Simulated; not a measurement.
Level of theory: DFT PBE, scalar-relativistic, plane waves, PAW. All cells share a 420 eV cutoff and Γ-centred k meshes spaced at most about 0.3 Å⁻¹ (about 0.25 or finer for metals, 2π included). No spin polarisation.

Each guess is relaxed in cell and atoms at zero pressure, on a coarse mesh first where it starts far from rest and then on a converged one. The steps can't lower the symmetry of the start, but it can rise. Energies are static (0 K, no zero-point motion).

Two unrelaxed guesses for Ti2Te2Pt:

A.

```yaml
crystal:
  lattice:
    - [4.10504, 0.00000, 0.00000]
    - [-2.05252, 3.55507, 0.00000]
    - [0.00000, 0.00000, 7.30120]
  atoms:
    - { symbol: Ti, position: [0.66667, 0.33333, 0.29584] }
    - { symbol: Ti, position: [0.33333, 0.66667, 0.70416] }
    - { symbol: Te, position: [0.33333, 0.66667, 0.36567] }
    - { symbol: Te, position: [0.66667, 0.33333, 0.63433] }
    - { symbol: Pt, position: [0.00000, 0.00000, 0.00000] }
```

B.

```yaml
crystal:
  lattice:
    - [4.37175, 0.00000, 0.00000]
    - [0.00000, 4.37175, 0.00000]
    - [0.00000, 0.00000, 5.87438]
  atoms:
    - { symbol: Ti, position: [0.50000, 0.00000, 0.50000] }
    - { symbol: Ti, position: [0.00000, 0.50000, 0.50000] }
    - { symbol: Te, position: [0.50000, 0.50000, 0.70532] }
    - { symbol: Te, position: [0.50000, 0.50000, 0.29468] }
    - { symbol: Pt, position: [0.00000, 0.00000, 0.00000] }
```

Question: Do they relax into the same structure? If not, which is lower?

Answer: No. A ends lower, by 0.72 eV/atom. A: P-3m1 at 21.3 Å³/atom → P-3m1 at 25.6 Å³/atom; B: P4/mmm at 22.5 Å³/atom → P4/mmm at 22.3 Å³/atom. Counting Te atoms around Pt and Ti (those within 1.25 times the shortest such distance or 1.15 times the sum of covalent radii; a plus sign parts nearer from farther groups; the shortest distance is added where it is long for a bond), the end of A has Ti 3+1, Pt 6 from 3.3 Å and the end of B has Ti 4, Pt 8. End of A. Conventional cell: a = 4.355 Å, c = 7.791 Å. Ti has 3 Pt at 2.68 Å, 3 Te at 2.82 Å, 1 Te at 3.11 Å and 3 Ti at 3.11 Å; Te has 3 Ti at 2.82 Å, 1 Ti at 3.11 Å and 3 Pt at 3.33 Å; Pt is surrounded by 6 Ti at 2.68 Å and 6 Te at 3.33 Å. End of B. Conventional cell: a = 3.811 Å, c = 7.671 Å. Around Ti lie 4 Ti at 2.69 Å and 4 Te at 2.85 Å; around Te lie 4 Ti at 2.85 Å and 4 Pt at 3.19 Å; around Pt lie 8 Te at 3.19 Å.

Ends held by symmetry can be saddle points. Weakly bound directions are ill-defined at this level, which has no dispersion term (P-3m1), and this can change margins and order among such cells. Spin–orbit coupling, which can matter for Pt and Te, is left out.
